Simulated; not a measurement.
Input

```yaml
crystal:
  lattice:
    - [6.8744341547, 0.0, 0.0]
    - [0.0, 6.8744341547, 0.0]
    - [0.0, 0.0, 6.8744341547]
  atoms:
    - { symbol: "N", position: [0.0464021691, 0.0464021691, 0.0464021691] }
    - { symbol: "N", position: [0.4535978309, 0.9535978309, 0.5464021691] }
    - { symbol: "N", position: [0.5464021691, 0.4535978309, 0.9535978309] }
    - { symbol: "N", position: [0.9535978309, 0.5464021691, 0.4535978309] }
    - { symbol: "N", position: [0.9535978309, 0.9535978309, 0.9535978309] }
    - { symbol: "N", position: [0.5464021691, 0.0464021691, 0.4535978309] }
    - { symbol: "N", position: [0.4535978309, 0.5464021691, 0.0464021691] }
    - { symbol: "N", position: [0.0464021691, 0.4535978309, 0.5464021691] }
hamiltonian:
  xc: revpbe
  pseudopotentials:
    kind: paw
    paw:
      "N": "pseudopotentials/N.paw"
basis:
  ecutwfc: 420
  fft_grid_basis: typed
kpoints:
  mp_grid: { grid: [5, 5, 5], shift: [0, 0, 0] }
magnetization:
  spin_polarized: false
scf:
  occupations: { method: fermi_dirac, width: 0.05 }
```

Output

```
Engine: dft, aarch64-unknown-linux-gnu
Pseudopotentials: kind: paw
Pseudopotential: N, paw, valence charge 5, recommended cutoff 420 eV (normal) 
Functional definition: revPBE
  parameter kappa = 1.245
  parameter beta = 0.06672455060314922
  exchange = pbe_x(kappa = kappa, mu = beta*pi^2/3)
  correlation = pbe_c(beta = beta)
Crystal: 8 atoms, lattice volume = 324.871 Å³
Basis set: ecut = 420 eV, 6355 PW (Γ)
Bands: 28, of which v1, the nominal top of the filled ones, is band 20 counted from 1 (19 counted from 0)
Symmetry: 24 space group operations
Space group: Pa-3 (ITA 205), of the structure as read, at distance tolerance 6.9e-5 Å
k-points: 11 of 125
Non-local potential: N, projectors of the file, l = 0: 2, l = 1: 2, l = 2: 1
PAW form: soft (Blöchl's): semilocal exchange-correlation on the pseudo side does not see the compensation charge
PAW frozen core: N, regenerated for the run's functional, and the local potential with it (the file was generated under x = pbe(κ = 0.804, μ = 0.2195149727645171), c = pbe(β = 0.06672455060314922))
PAW one-centre angular grid: N, 110 points (default); XC on 64 Gauss nodes
Initial density: superposition of atomic densities (neutral atoms: chi_scale 0, normalization atom), corrected by the library's trained network
Initial wavefunctions: pseudopotential atomic-orbital guess
Functional: x = revpbe(κ = 1.245, μ = 0.2195149727645171), c = pbe(β = 0.06672455060314922)
SCF iter   1: F=—  HF=-3082.499103 eV  |F-HF|=—  |Δ(HF+E_count)|=         —  Δρ=5.34e-3  dr2=6.59e-2  ethr=1.77e-3  ⟨swp⟩=4.5  Hψ=1304  notcnv=0
SCF iter   2: F=—  HF=-3082.563333 eV  |F-HF|=—  |Δ(HF+E_count)|=   6.42e-2  Δρ=2.18e-3  dr2=9.96e-3  ethr=1.65e-4  ⟨swp⟩=2.0  Hψ=640  notcnv=0  defer=9
SCF iter   3: F=—  HF=-3082.568933 eV  |F-HF|=—  |Δ(HF+E_count)|=   5.60e-3  Δρ=5.44e-4  dr2=5.25e-4  ethr=2.49e-5  ⟨swp⟩=2.0  Hψ=554  notcnv=0  defer=9
SCF iter   4: F=—  HF=-3082.568821 eV  |F-HF|=—  |Δ(HF+E_count)|=   1.12e-4  Δρ=6.66e-5  dr2=7.70e-6  ethr=1.31e-6  ⟨swp⟩=2.2  Hψ=482  notcnv=0  defer=9
SCF iter   5: F=—  HF=-3082.568765 eV  |F-HF|=—  |Δ(HF+E_count)|=   5.66e-5  Δρ=1.80e-5  dr2=3.39e-7  ethr=1.93e-8  ⟨swp⟩=2.2  Hψ=515  notcnv=0  defer=9
SCF iter   6: F=-3082.568764 eV  HF=-3082.568764 eV  |F-HF|=4.53e-8  |Δ(HF+E_count)|=   1.32e-7  Δρ=2.87e-6  dr2=2.17e-8  ethr=2.50e-10  ⟨swp⟩=3.0  Hψ=742  notcnv=0
SCF 1 converged in 6 iterations: F = -3082.568764 eV  dr2 = 2.17e-8
SCF converged after 6 iterations
Free energy (F): -3082.568764 eV
Harris-Foulkes:  -3082.568764 eV  (|F-HF|=4.53e-8)
Internal energy: -3082.568764 eV  (E = F + TS)
E sigma→0 (E₀):  -3082.568764 eV
Fermi energy:    -3.680582 eV
--- Per-component energies (eV) ---
  E_band       = -500.266321
  E_kinetic    = 1002.027307
  E_local      = -3654.043433  (includes V_loc(G=0)·N_el)
  E_nonlocal   = 378.885981
  E_hartree    = 1253.815715
  E_xc         = -463.447719
  E_vxc        = -584.047818  (∫ρ·V_xc dr)
  E_paw        = -1025.536244  (= ΣΔE_a)
  E_vpaw       = -150.712531  (= ΣTr[D̂ρ^β])
  E_aug_tail   = 0.000693  (compensation charges beyond the density's cutoff)
  E_ewald      = -574.160265
  E_core_change = -0.110800  (= ΣΔE_core)
  E_smearing   = -0.000000  (= −TS)
  E_closure    = -0.000000  (closes the sum)
  Σ components = -3082.568764   (vs F -3082.568764, Δ=0.00e0)
```

Command:

```sh
dft run input.yaml --threads 4 --pin off --max-ram 8192MiB --backend cpu --events-out ev --progress --plain --runs-dir out
```

On 4 threads of Arm Neoverse V2 (shared host) this took about 0.9 s of wall time and 3.2 s of CPU time, with 0.55 GiB at the peak.
